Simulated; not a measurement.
All numbers below come from DFT PBE, scalar-relativistic, plane waves, PAW. Settings: cutoff 420 eV, Γ-centred meshes spaced at most about 0.3 Å⁻¹, and about 0.25 Å⁻¹ or finer for metals (2π included), Gaussian smearing. No spin polarisation.

Each guess is relaxed in cell and atoms at zero pressure, on a coarse mesh first where it starts far from rest and then on a converged one. The steps can't lower the symmetry of the start, but it can rise. Energies are static (0 K, no zero-point motion).

Two unrelaxed guesses for Ti₃W₂:

A.

```xyz
5
Lattice="4.0162 0.0000 0.0000 -2.0081 3.4781 0.0000 0.0000 0.0000 6.4159" Properties=species:S:1:pos:R:3 pbc="T T T"
Ti    2.0081    0.0000    3.2079
Ti   -1.0041    1.7391    3.2079
Ti    1.0041    1.7391    3.2079
W     0.0000    0.0000    1.1323
W     0.0000    0.0000    5.2835
```

B.

```xyz
5
Lattice="4.5755 0.0000 0.0000 0.0000 4.5755 0.0000 0.0000 0.0000 4.5755" Properties=species:S:1:pos:R:3 pbc="T T T"
Ti    0.0000    2.2878    2.2878
Ti    2.2878    0.0000    2.2878
Ti    2.2878    2.2878    0.0000
W     0.0000    0.0000    0.0000
W     2.2878    2.2878    2.2878
```

Question: Where do they end, and which end is lower?

Answer: A ends lower, by 25 meV/atom. A: P6/mmm at 17.9 Å³/atom → P6/mmm at 23.9 Å³/atom; B: Pm-3m at 19.2 Å³/atom → Pm-3m at 20.1 Å³/atom. Counting all near atoms (those within 1.25 times the shortest distance at each site; a plus sign parts nearer from farther groups; a slash parts the counts of unlike sites), the end of A has Ti 8, W 1+1 and the end of B has Ti 2, W 6/12+8. End of A. Conventional cell: a = 5.309 Å, c = 4.898 Å. Ti has 4 Ti at 2.65 Å and 4 W at 2.89 Å; around W lie 1 W at 2.27 Å, 1 W at 2.63 Å and 6 Ti at 2.89 Å. End of B. Conventional cell: a = 4.650 Å. Around Ti lie 2 W at 2.33 Å, 4 W at 3.29 Å and 8 Ti at 3.29 Å; W on its first site is surrounded by 12 Ti at 3.29 Å; W on its second site has 6 Ti at 2.33 Å.

Ends held by symmetry can be saddle points. Neither end is the lowest form computed: that has Ti and W ordered on bcc sites, space group R-3m (No. 166) and lies 1.38 eV/atom below the better end. Even the lowest of the cells shown lies +1.38 eV/atom against the elements. For metals, differences of a few meV/atom aren't resolved. These runs have no spin–orbit coupling, which can matter for W.

Some structure types and database cells were kept out of the candidates from the start, so a known form may be missing.
